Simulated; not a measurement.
ScIn₃N₄ as one 8-atom ordering (Cm) on the wurtzite lattice: an output whose functional has been blanked. Cell and atoms come from a relaxation with r2SCAN.

```cif
data_structure
_symmetry_space_group_name_H-M 'P 1'
_symmetry_Int_Tables_number 1
_cell_length_a 6.6538
_cell_length_b 6.6538
_cell_length_c 6.1190
_cell_angle_alpha 117.318
_cell_angle_beta 117.318
_cell_angle_gamma 30.875
_cell_volume 122.25
loop_
_atom_site_label
_atom_site_type_symbol
_atom_site_fract_x
_atom_site_fract_y
_atom_site_fract_z
_atom_site_occupancy
In1 In 0.00268 0.00268 0.33331 1
In2 In 0.25177 0.25177 0.91902 1
N1 N 0.81012 0.81012 0.15032 1
N2 N 0.05966 0.05966 0.72645 1
In3 In 0.49960 0.49960 0.83394 1
Sc1 Sc 0.75312 0.75312 0.42115 1
N3 N 0.30655 0.30655 0.63415 1
N4 N 0.56652 0.56652 0.23166 1
```

```
Pseudopotential: In, paw, valence charge 13, recommended cutoff 420 eV
Pseudopotential: N, paw, valence charge 5, recommended cutoff 420 eV
Pseudopotential: Sc, paw, valence charge 11, recommended cutoff 420 eV
Crystal: 8 atoms, lattice volume = 122.252 Å³
Basis set: ecut = 420 eV, 2361 PW (Γ)
Bands: 41, of which v1, the nominal top of the filled ones, is band 35 counted from 1 (34 counted from 0)
Symmetry: 2 space group operations
Space group: Cm (ITA 8)
k-points: 24 of 64 (time reversal used)
[warm-up without exact exchange]
SCF 1 stopped early in 5 iterations: F = -20467.850028 eV  dr2 = 2.58e-5
[exact exchange on]
preconditioner: auto → none  [insulator: Δε(μ)=1.675 eV  ℏωp=26.4 eV]
SCF 2 stopped early in 8 iterations: F = -20479.567561 eV  dr2 = 3.41e-6
hybrid outer 1: dexx = +4.487e-2 eV, tail = 6.76e-5 eV
SCF 3 converged in 7 iterations: F = -20479.566745 eV  dr2 = 8.17e-10
hybrid outer 2: dexx = +1.891e-6 eV, tail = 1.97e-8 eV, Δε = 2.68e-3 eV, ΔF = 4.74e-3 eV/Å
NSCF: frozen V_eff on 10 k-points
hybrid SCF converged: 2 outer / 15 inner (+5 warm-up)
Free energy (F): -20479.566745 eV
Fermi energy:    8.325221 eV
--- Per-component energies (eV) ---
  E_band       = -285.613483
  E_kinetic    = 1515.719818
  E_local      = -4835.617541
  E_nonlocal   = 1365.805962
  E_hartree    = 1824.244860
  E_xc         = -789.135889
  E_vxc        = -583.826978
  E_exx        = -184.941309
  E_paw        = -13967.470345
  E_vpaw       = -1026.302462
  E_ewald      = -5409.455273
  E_core_change = 1.282510
--- Forces (eV/Å), atoms counted from 1 ---
  atom   1  In    -0.00571      0.00000      0.01686
  atom   2  In    -0.01426      0.00000      0.00031
  atom   3  N       0.03216      0.00000    -0.02911
  atom   4  N     -0.00567      0.00000      0.00384
  atom   5  In      0.02539      0.00000      0.00342
  atom   6  Sc    -0.00389      0.00000    -0.01625
  atom   7  N       0.00924      0.00000      0.04081
  atom   8  N     -0.03720      0.00000    -0.02007
--- Stress (GPa, compression-positive) ---
       -1.161013       0.000000       0.010632
        0.000000      -0.995111       0.000000
        0.010632       0.000000      -1.187679
  P = ⅓ Tr σ = -1.1146 GPa (-11.146 kbar)
--- Band table (eV; the first three rows and the last of 24) ---
  k-point 0: bands = […, 7.2276, 7.3586, 7.4601, 8.2342, 8.2577, 8.3252, 10.0349, 12.9515, 13.2432, 13.7779, …]
  k-point 1: bands = […, 6.9297, 7.0796, 7.4668, 7.5741, 8.2287, 8.2579, 11.1834, 13.1477, 13.5821, 13.9494, …]
  k-point 2: bands = […, 6.8329, 7.0565, 7.3565, 7.4736, 8.2609, 8.2655, 12.6462, 12.7769, 13.7683, 14.3987, …]
  k-point 23: bands = […, 6.9164, 7.2023, 7.4190, 7.7359, 7.8633, 8.0217, 12.4105, 12.7212, 14.2761, 14.6385, …]
```

Levels at the listed points, from bands.tsv (eV from the Fermi energy, bands near the gap, counted from 0):
```tsv
# k_distance	band_30	band_31	band_32	band_33	band_34	band_35	band_36	band_37	band_38
# fermi_ev = 8.325221
# [0, 0, 0] at k_distance = 0.000000
# [-0.2746522781, 0.2746522781, 0] at k_distance = 0.974337
# [0.2746522781, 0.7253477219, 0] at k_distance = 1.558154
# [0.5, 0.5, 0] at k_distance = 2.357581
# [0.5, 0.5, -0.5] at k_distance = 2.941417
# [0.2500472305, 0.7499527695, -0.5] at k_distance = 3.828132
# [-0.2500472305, 0.2500472305, -0.5] at k_distance = 4.385131
# [0, 0, -0.5] at k_distance = 5.272181
# [0, 0.5, -0.5] at k_distance = 6.201763
# [0.111979, 0.111979, 0.041667] at k_distance = 7.258950
# levels_relative_to = fermi_ev
0.000	-0.967	-0.865	-0.091	-0.068	0.000	1.710	4.626	4.918	5.453
0.974	-1.818	-1.623	-1.424	-1.076	-0.710	5.065	5.117	5.589	6.028
1.558	-1.818	-1.623	-1.424	-1.076	-0.710	5.065	5.117	5.589	6.028
2.358	-1.284	-1.037	-0.515	-0.105	-0.088	3.830	4.237	5.516	5.692
2.941	-1.123	-0.906	-0.589	-0.462	-0.303	4.085	4.396	5.951	6.313
3.828	-1.660	-1.122	-1.061	-0.960	-0.676	4.523	4.718	5.101	5.851
4.385	-1.660	-1.122	-1.061	-0.960	-0.676	4.523	4.718	5.101	5.851
5.272	-1.269	-0.969	-0.852	-0.064	-0.060	4.321	4.452	5.443	6.073
6.202	-1.628	-1.369	-0.950	-0.873	-0.712	4.657	4.831	5.305	5.644
7.259	-1.035	-0.862	-0.416	-0.080	-0.003	2.132	4.590	4.928	5.710
```
In order the rows are Γ, C, C₂, Y₂, M₂, D, D₂, A, L₂, (0.112, 0.112, 0.042).

**Question.** Which level of theory was used?
A. LDA
B. HSE06
C. PBE0
D. r2SCAN0

**Answer.** B. HSE06. The exchange loop and the term E_exx show exact exchange. The HSE06 gap is direct at Γ: 1.71 eV. Among hybrids the size of the gap and of E_exx follows the share and range of exact exchange. The stress of a hybrid is loosely converged here. The log narrows the family; the member has to be judged from the numbers.

Run as `dft run input.yaml --threads 4 --pin off --max-ram 6451MiB --backend cpu --events-out ev --progress --plain --runs-dir out`. Wall time 3.3 min on 4 threads of Arm Neoverse V2 (shared host); peak host memory 3 GiB.

All values are calculated for a non-magnetic cell, which may be hypothetical.

Spin-orbit coupling is left out.

The meshes of the hybrids are coarse, so their gaps aren't converged to the digits shown.
